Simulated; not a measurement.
Cu Kα1 powder pattern (kinematic, no thermal factors).
2θ (°) (relative intensity): 27.75 (1), 35.99 (100), 39.43 (39), 39.65 (76), 45.95 (50), 62.11 (20), 62.43 (19), 65.82 (16), 69.57 (14), 71.65 (13), 72.09 (6), 72.94 (12), 82.74 (8), 83.02 (8), 84.85 (4), 85.42 (8), 86.22 (15)

The pattern is computed from a structure relaxed with DFT PBE, scalar-relativistic, plane waves, PAW. No spin polarisation. Its elements are Ge, Ti, Zr.

Question: Give the structure.

Answer: Zr₃TiGe₈.
Space group C222 (No. 21). a = 5.236 Å, b = 8.949 Å, c = 9.134 Å, α = 90.00°, β = 90.00°, γ = 90.00°
```tsv
atom	site	symmetry	x	y	z
Zr	4k	..2	0.2500	0.2500	0.7490
Zr	2b	222	0.5000	0.0000	0.0000
Ti	2d	222	0.0000	0.0000	0.5000
Ge	8l	1	0.7534	0.9146	0.2553
Ge	4h	.2.	0.5000	0.8360	0.5000
Ge	4g	.2.	0.5000	0.3374	0.0000
```

A pattern alone doesn't exclude other cells with like lines; this is the one computed.

The structure comes from a generated guess; another structure or a mixture of phases may lie lower.

Wall times with 12 atoms in the input, where recorded: PBE single point, 55 s; PBE cell relaxation, 95 s. They ran on 4 threads of AMD EPYC 9R45 (Zen 5). The times give a sense of scale, and aren't a controlled comparison. The hosts were shared, so the times are rough. The program was a development build.
